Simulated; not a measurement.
Computed with DFT PBE, scalar-relativistic, plane waves, PAW. All cells share a 420 eV cutoff and Γ-centred k meshes spaced about 0.3 Å⁻¹ or finer (0.25 for metals, 2π included). No spin polarisation.

All energies are static (0 K, no zero-point motion).

Two forms of InGa3O3 were relaxed alike.

A.

```
In Ga O
1.0
     3.85744    2.22709    2.26885
    -3.85744    2.22709    2.26885
     0.00000   -4.45419    2.26885
In Ga O
1 3 3
Direct
  0.82530 0.82530 0.82530
  0.50550 0.50550 0.04972
  0.04972 0.50550 0.50550
  0.50550 0.04972 0.50550
  0.26507 0.26507 0.67284
  0.67284 0.26507 0.26507
  0.26507 0.67284 0.26507
```

B.

```
In Ga O
1.0
     3.27000   -3.79626    0.00000
     3.27000    3.79626    0.00000
    -1.81766    0.00000    4.83811
In Ga O
1 3 3
Cartesian
  5.2194 0.0000 0.4363
  1.0793 0.0000 4.1998
  2.2968 -1.7902 2.0949
  2.2968 1.7902 2.0949
  0.6392 1.6323 3.2353
  0.6392 -1.6323 3.2353
  2.3577 0.0000 1.2879
```

Task: Which is lower in energy, and by how much?

Result: A is lower, by 24 meV/atom. A has space group R3m (No. 160), 16.7 Å³/atom and a gap of 0.21 eV on its mesh; B has space group Cm (No. 8), 17.2 Å³/atom and a gap of 0.10 eV. Counting O atoms around Ga and In (those within 1.25 times the shortest such distance or 1.15 times the sum of covalent radii; a plus sign parts nearer from farther groups; the shortest distance is added where it is long for a bond), A has In 3+3 from 3.1 Å, Ga 3 and B has In 3 from 3.0 Å, Ga 3. In A, around In lie 3 Ga at 2.60 Å; Ga has 3 O at 1.96–2.04 Å and 1 In at 2.60 Å; O has 3 Ga at 1.96–2.04 Å. In B, around In lie 3 Ga at 2.56–2.63 Å and 3 O at 2.99–3.02 Å; around Ga on a site of symmetry m lie 3 O at 1.95–2.00 Å and 1 In at 2.56 Å; O on a site of symmetry 1 has 3 Ga at 1.95–2.02 Å and 1 In at 3.02 Å; 2 more sites not described. Both come from trial cells of a structure search, whose lowest cell (P3m1, 16.8 Å³/atom) lies 94 meV/atom below the lower of the two.

Kohn–Sham gaps at this level usually fall short of measured ones. Small gaps are read on the mesh alone, and bands can cross between its points. Cells relaxed within their symmetry can be saddle points. Some types were kept out of the candidates beforehand, so the set may lack a known form.

Cost: 3 of the runs behind this (PBE cell relaxation; inputs of 7 atoms) took 2.5 to 7.7 min of wall time each, on one thread of Intel Xeon at 2.5 GHz (Skylake/Cascade Lake). Launch command: `dft run input.yaml --threads 1 --pin off --max-ram 2560MiB --backend cpu --events-out ev --progress --plain --runs-dir out`. The hosts were shared, so the times are rough. The program was a development build.
